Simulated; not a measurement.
Theory: DFT PBE, scalar-relativistic, plane waves, PAW. All cells share a 420 eV cutoff and Γ-centred k meshes spaced at most about 0.3 Å⁻¹ (about 0.25 or finer for metals, 2π included). No spin polarisation.

Temperature and zero-point effects are left out.

**Question.** Which of these relaxed structures of Cd2SnO3 is the lowest in energy?
A. Space group P4/mmm (No. 123), tetragonal, a = 2.990 Å, c = 9.085 Å. Cd has 8 O at 2.56–2.57 Å, 5 Cd at 2.91–2.99 Å and 1 Sn at 3.09 Å; Sn is surrounded by 8 O at 2.68 Å, 4 Sn at 2.99 Å and 2 Cd at 3.09 Å; O on a site of symmetry 4mm is surrounded by 4 Cd at 2.56 Å, 4 Sn at 2.68 Å, 5 O at 2.90–2.99 Å and 1 O at 3.28 Å; O on a site of symmetry 4/mmm is surrounded by 8 Cd at 2.57 Å and 6 O at 2.90–2.99 Å.
B. Space group P4mm (No. 99), tetragonal, a = 3.295 Å, c = 8.341 Å. Cd on its first site is surrounded by 6 O at 2.21–2.40 Å; Cd on its second site has 4 O at 2.40 Å and 1 Sn at 2.90 Å; Sn has 1 O at 2.09 Å, 4 O at 2.35 Å and 1 Cd at 2.90 Å; O on its first site is surrounded by 1 Cd at 2.21 Å and 4 Cd at 2.40 Å; 2 more sites not described.

**Answer.** B. The other, A, lies 0.47 eV/atom higher. Counting O atoms around Cd and Sn (those within 1.25 times the shortest such distance or 1.15 times the sum of covalent radii; a plus sign parts nearer from farther groups; the shortest distance is added where it is long for a bond; a slash parts the counts of unlike sites): B has Cd 4/6, Sn 1+4; A has Cd 8 from 2.6 Å, Sn 8 from 2.7 Å. Both come from invented guesses.

Cells relaxed within their symmetry can be saddle points. Some types were kept out of the candidates beforehand, so the set may lack a known form.
